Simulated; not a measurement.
## LaGa6, relaxation

The input file (plane waves):

```yaml
crystal:
  lattice:
    - [5.247434, 0.0, 0.0]
    - [0.0, 5.247434, 0.0]
    - [0.0, 0.0, 5.247434]
  atoms:
    - { symbol: La, position: [0.0, 0.0, 0.0] }
    - { symbol: Ga, position: [0.5, 0.5, 0.2021] }
    - { symbol: Ga, position: [0.5, 0.5, 0.7979] }
    - { symbol: Ga, position: [0.2021, 0.5, 0.5] }
    - { symbol: Ga, position: [0.7979, 0.5, 0.5] }
    - { symbol: Ga, position: [0.5, 0.2021, 0.5] }
    - { symbol: Ga, position: [0.5, 0.7979, 0.5] }
  symmetry: { tolerance: 0.0003 }
kpoints:
  mp_grid: { grid: [6, 6, 6], shift: [0, 0, 0] }
magnetization:
  spin_polarized: false
scf:
  occupations: { method: methfessel_paxton, width: 0.0493 }
  lower_state_search: "off"
hamiltonian:
  pseudopotentials: { kind: paw }
  xc: pbe
basis:
  ecutwfc: 420
  fft_grid_basis: typed
relax:
  max_steps: 40
  cell: { p_target: 0.0 }
  f_tol: 0.03
output:
  forces: true
  stress: true
  eigenvalues: true
  bader: true
  populations: true
  elf: true
  write_potential: true
  volumetric_format: npy
  dos:
    e_range: [-12, 8]
    de: 0.05
    projected: { site_lists: { Ga: [Ga], La: [La] } }
checkpoint:
  read: saved_state
```

Run with:

```bash
dft run input.yaml --threads 2 --pin off --max-ram 2560MiB --backend cpu --events-out ev --progress --plain --runs-dir out
```

Origin of the cell: a known structure type with other elements, at an estimated volume, so it need not be a known compound.

The saved state is a converged single point of the same cell.

Excerpt of the output:

```
La: projections on atomic orbitals take those of the free atom [Kr 4d10] 4f0 5s2 5p6 5d1 6s2, of charge +0.00 (hamiltonian.pseudopotentials.projection_atoms); the dataset's partial waves leav […]
Pseudopotentials: kind: paw
Pseudopotential: La, paw, valence charge 11, recommended cutoff 420 eV (normal), La.paw
Pseudopotential: Ga, paw, valence charge 13, recommended cutoff 420 eV (normal), Ga.paw
Functional definition: PBE
  exchange = pbe_x(kappa = kappa, mu = beta*pi^2/3)
  correlation = pbe_c(beta = beta)
Crystal: 7 atoms, lattice volume = 144.491 Å³
Basis set: ecut = 420 eV, 2801 PW (Γ), exchange–correlation on 72×72×72 points (8 copies of the dense FFT grid, shifted against one another)
Bands: 54, of which v1, the nominal top of the filled ones, is band 45 counted from 1 (44 counted from 0)
Symmetry: 48 space group operations
[… 7 lines left out …]
Initial density: read from a saved state, or passed on in memory by an earlier SCF of this step, an earlier step, the calling program or the single point that the run made first
Functional: x = pbe(κ = 0.804, μ = 0.219515), c = pbe(β = 0.066725)
SCF iter   1: F=—  HF=-28941.162075 eV  Δρ=8.53e-4  dr2=1.48e-3
SCF iter   2: F=—  HF=-28941.162168 eV  S|Δr|=    0.00e0  Δρ=5.03e-4  dr2=4.10e-4
SCF iter   3: F=—  HF=-28941.162270 eV  S|Δr|=    0.00e0  Δρ=1.80e-4  dr2=5.73e-5
SCF iter   4: F=—  HF=-28941.162270 eV  S|Δr|=    0.00e0  Δρ=6.46e-5  dr2=7.83e-6
SCF iter   5: F=—  HF=-28941.162270 eV  S|Δr|=    0.00e0  Δρ=1.32e-5  dr2=2.24e-7
SCF iter   6: F=-28941.162271 eV  HF=-28941.162271 eV  S|Δr|=    0.00e0  Δρ=2.53e-6  dr2=9.82e-9
relax step   1: F+E_penalty+E_count = -28941.162271 eV  Δ(F+E_penalty+E_count) = +0.000e0 eV  max|allowed force component| = 5.215e0 eV/Å  Δτ_max = 0.0000 Å  P = +34.996 GPa  Ω = 144.491 Å³ […]
relax step   2: F+E_penalty+E_count = -28944.845199 eV  Δ(F+E_penalty+E_count) = -3.683e0 eV  max|allowed force component| = 2.186e0 eV/Å  Δτ_max = 0.0183 Å  P = +14.716 GPa  Ω = 166.705 Å³ […]
relax step   3: F+E_penalty+E_count = -28946.155684 eV  Δ(F+E_penalty+E_count) = -1.310e0 eV  max|allowed force component| = 7.597e-1 eV/Å  Δτ_max = 0.0127 Å  P = +4.435 GPa  Ω = 187.850 Å³ […]
relax step   4: F+E_penalty+E_count = -28946.352632 eV  Δ(F+E_penalty+E_count) = -1.969e-1 eV  max|allowed force component| = 2.156e-1 eV/Å  Δτ_max = 0.0077 Å  P = +0.889 GPa  Ω = 198.620 Å³ […]
relax step   5: F+E_penalty+E_count = -28946.362812 eV  Δ(F+E_penalty+E_count) = -1.018e-2 eV  max|allowed force component| = 4.216e-2 eV/Å  Δτ_max = 0.0032 Å  P = +0.025 GPa  Ω = 201.510 Å³ […]
relax step   6: F+E_penalty+E_count = -28946.362929 eV  Δ(F+E_penalty+E_count) = -1.170e-4 eV  max|allowed force component| = 3.552e-3 eV/Å  Δτ_max = 0.0009 Å  P = -0.005 GPa  Ω = 201.589 Å³ […]
relax step   7: F+E_penalty+E_count = -28946.462867 eV  Δ(F+E_penalty+E_count) = -9.994e-2 eV  max|allowed force component| = 1.899e-2 eV/Å  Δτ_max = 0.0000 Å  P = +0.964 GPa  Ω = 201.589 Å³  stress off target by 9.64e-1 GPa […]
relax step   8: F+E_penalty+E_count = -28946.475263 eV  Δ(F+E_penalty+E_count) = -1.240e-2 eV  max|allowed force component| = 5.539e-3 eV/Å  Δτ_max = 0.0011 Å  P = +0.223 GPa  Ω = 205.138 Å³ […]
relax step   9: F+E_penalty+E_count = -28946.475804 eV  Δ(F+E_penalty+E_count) = -5.414e-4 eV  max|allowed force component| = 1.961e-3 eV/Å  Δτ_max = 0.0004 Å  P = -0.006 GPa  Ω = 206.313 Å³ […]
relax step  10: F+E_penalty+E_count = -28946.476648 eV  Δ(F+E_penalty+E_count) = -8.436e-4 eV  max|allowed force component| = 1.794e-3 eV/Å  Δτ_max = 0.0000 Å  P = -0.015 GPa  Ω = 206.313 Å³  stress off target by 1.48e-2 GPa […]
SCF 10 converged in 10 iterations: F = -28946.476648 eV  dr2 = 2.51e-12
basis re-selected at this cell: Δ(F+E_penalty+E_count) = -8.436e-4 eV, ΔP = -0.009 GPa vs the last step (what re-selecting the basis moved, of the pressure what is left beyond the Pulay corre […]
SCF converged after 10 iterations
Stability not checked: this state was not tested for a lower state beside it, because cold or Methfessel-Paxton smearing, or corrected tetrahedra, fill the levels in a way that the test cannot read (fill_not_monotonic; […]
Free energy (F): -28946.476648 eV
Harris-Foulkes:  -28946.476648 eV  (|F-HF|=1.82e-11)
Internal energy: -28946.474165 eV  (E = F + TS)
E sigma→0 (E₀):  -28946.476027 eV
Entropy (-TS):   -0.002482 eV (-0.355 meV/atom)
Fermi energy:    6.876082 eV
--- Per-component energies (eV) ---
  E_band       = -566.258173
  E_kinetic    = 876.064747
  E_local      = -16163.582470  (includes V_loc(G=0)·N_el)
  E_nonlocal   = 2637.957327
  E_hartree    = 7541.710376
  E_xc         = -549.972324
  E_vxc        = -489.860512  (∫ρ·V_xc dr)
  E_paw        = -17338.824303  (= ΣΔE_a)
  E_vpaw       = -2510.257310  (= ΣTr[D̂ρ^β])
  E_aug_tail   = -0.000708  (compensation charges beyond the density's cutoff)
  E_ewald      = -5949.826810
  E_smearing   = -0.002482  (= −TS)
  Σ components = -28946.476648   (vs F -28946.476648, Δ=0.00e0)
--- Forces (eV/Å), atoms counted from 1 ---
  atom   1  La     0.000000     0.000000     0.000000
  atom   2  Ga     0.000000     0.000000    -0.001794
  atom   3  Ga    -0.000000    -0.000000     0.001794
  atom   4  Ga    -0.001794     0.000000     0.000000
  atom   5  Ga     0.001794    -0.000000    -0.000000
  atom   6  Ga     0.000000    -0.001794     0.000000
  atom   7  Ga    -0.000000     0.001794    -0.000000
  max |Σ_I F_I| component: 1.30e-18 eV/Å
--- Stress (GPa, compression-positive) ---
       -0.014782      -0.000000      -0.000000
       -0.000000      -0.014782      -0.000000
       -0.000000      -0.000000      -0.014782
  P = ⅓ Tr σ = -0.0148 GPa (-0.148 kbar)
--- Relaxed structure (8 steps of the walk, 8 accepted, 2 SCFs on fresh bases) ---
  F+E_penalty+E_count = -28946.476648 eV   max|allowed force component| = 1.794e-3 eV/Å   (the final SCF, on the basis selected at the relaxed cell)
  cell:  # Å, volume = 206.3128 Å³
    - [5.908928, 0.0, 0.0]
    - [0.0, 5.908928, 0.0]
    - [0.0, 0.0, 5.908928]
  atoms:
    - { symbol: La, position: [-1.889e-19, -1.652e-19, 0.0] }
    - { symbol: Ga, position: [0.5, 0.5, 0.194218] }
    - { symbol: Ga, position: [0.5, 0.5, 0.805782] }
    - { symbol: Ga, position: [0.194218, 0.5, 0.500000] }
    - { symbol: Ga, position: [0.805782, 0.5, 0.500000] }
    - { symbol: Ga, position: [0.5, 0.194218, 0.500000] }
    - { symbol: Ga, position: [0.5, 0.805782, 0.500000] }
--- Löwdin populations: 7 sites ---
  site symbol       q [e]
     0     La      9.8306
     1     Ga     13.1720
     2     Ga     13.1720
     3     Ga     13.1720
     4     Ga     13.1720
     5     Ga     13.1720
     6     Ga     13.1720
  spilling = 0.001543 (of n_electrons = 89.000000)
--- Bader charges: 7 sites ---
  site symbol  charge [e]  shift [e]
     0     La      1.4614     0.0000
     1     Ga     -0.2436     0.0000
     2     Ga     -0.2436     0.0000
     3     Ga     -0.2436     0.0000
     4     Ga     -0.2436     0.0000
     5     Ga     -0.2436     0.0000
     6     Ga     -0.2436     0.0000
  estimated error of the sums over rays = 1.5e-4 e
```

Before:

Space group Pm-3m (No. 221); the run's cell has a = 5.247 Å, b = 5.247 Å, c = 5.247 Å, α = 90.00°, β = 90.00°, γ = 90.00°. Shortest distances: Ga–Ga 2.12 Å.

The relaxed structure.

Space group Pm-3m (No. 221); the run's cell has a = 5.909 Å, b = 5.909 Å, c = 5.909 Å, α = 90.00°, β = 90.00°, γ = 90.00°. Shortest distances: Ga–Ga 2.30 Å.

| Quantity | Value |
| --- | --- |
| Free energy lowered by | 759.2 meV/atom |
| Volume change | 42.79 % |
| Final pressure | -0.01 GPa |
| Relaxation steps listed | 10 |

Caveats: no moments, though an odd count or open d shells may carry them; no spin-orbit coupling, though heavy elements are present; the given cell is far from equilibrium, with atoms too close or a volume far off; the relaxation held the start's symmetry, so the end may be a saddle point.

The run took 120 s on 2 threads of Arm Neoverse V1, on a shared host, peak memory 0.59 GiB, from a saved density.
